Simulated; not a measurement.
LaAs (zincblende), relaxed with r2SCAN, was run in a PAW code under altered settings. All numbers are computed, without spin polarisation but where a row says otherwise.

```yaml
crystal:
  lattice:
    - [0.00000, 3.40013, 3.40013]
    - [3.40013, 0.00000, 3.40013]
    - [3.40013, 3.40013, 0.00000]
  atoms:
    - { symbol: La, position: [0.00000, 0.00000, 0.00000] }
    - { symbol: As, position: [0.25000, 0.25000, 0.25000] }
```

The base run's other keys:
```yaml
kpoints:
  mp_grid: { grid: [4, 4, 4] }
hamiltonian:
  xc: hse06
scf:
  occupations: { method: fixed }
  n_extra_bands: 4
```

It takes 15 iterations with 1471 plane waves at 420 eV and 8 k points, and leaves a mean stress of -0.08 GPa. The gap over this mesh is 2.006 eV. It ran on 4 threads of Arm Neoverse V1, on a shared host.

Outcomes, with energy and stress as changes against the base:

| setting | outcome | ΔF (meV/atom) | Δ mean stress (GPa) | gap on the mesh (eV) | iterations | wall time |
| --- | --- | --- | --- | --- | --- | --- |
| PBE hybrid, exx coeff 0.05, omega 0.3 1/Å | converged | – | +0.1 | 1.517 | 11 | 11 s |
| PBE hybrid, exx coeff 0.15, omega 0.1 1/Å | converged | – | 0.0 | 1.936 | 14 | 11 s |
| PBE hybrid, exx coeff 0.35, omega 0.1 1/Å | converged | – | -0.1 | 2.677 | 18 | 13 s |
| basis.xc_grid: 1 | converged | 0.0 | 0.0 | 2.006 | 15 | 11 s |

A dash marks a value that wasn't obtained or can't be compared. Stress is positive in compression. The base took 11 s.

- PBE hybrid, exx coeff 0.05, omega 0.3 1/Å. That is 5 % exact exchange, screened with ω = 0.3 1/Å, against HSE06's 25 % screened at 0.208 1/Å. The mean stress moves by +0.1 GPa and the gap on the mesh by -0.489 eV (to 1.517). Totals of different functionals aren't comparable.
- PBE hybrid, exx coeff 0.15, omega 0.1 1/Å. That is 15 % exact exchange, screened with ω = 0.1 1/Å, against HSE06's 25 % screened at 0.208 1/Å. The mean stress moves by 0.0 GPa and the gap on the mesh by -0.070 eV (to 1.936). Totals of different functionals aren't comparable. The program warns that on this mesh the truncation of the exchange isn't bounded, so part of the change can be an error of the mesh.
- PBE hybrid, exx coeff 0.35, omega 0.1 1/Å. That is 35 % exact exchange, screened with ω = 0.1 1/Å, against HSE06's 25 % screened at 0.208 1/Å. The mean stress moves by -0.1 GPa and the gap on the mesh by +0.671 eV (to 2.677). Totals of different functionals aren't comparable. The program warns that on this mesh the truncation of the exchange isn't bounded, so part of the change can be an error of the mesh.

Within 1 meV an atom, 0.1 GPa and 0.005 eV of the base stay: basis.xc_grid: 1.

Spin-orbit coupling is left out.

The stress of a hybrid is loosely converged in these runs.

The meshes of the hybrids are coarse, so their gaps aren't converged to the digits shown.
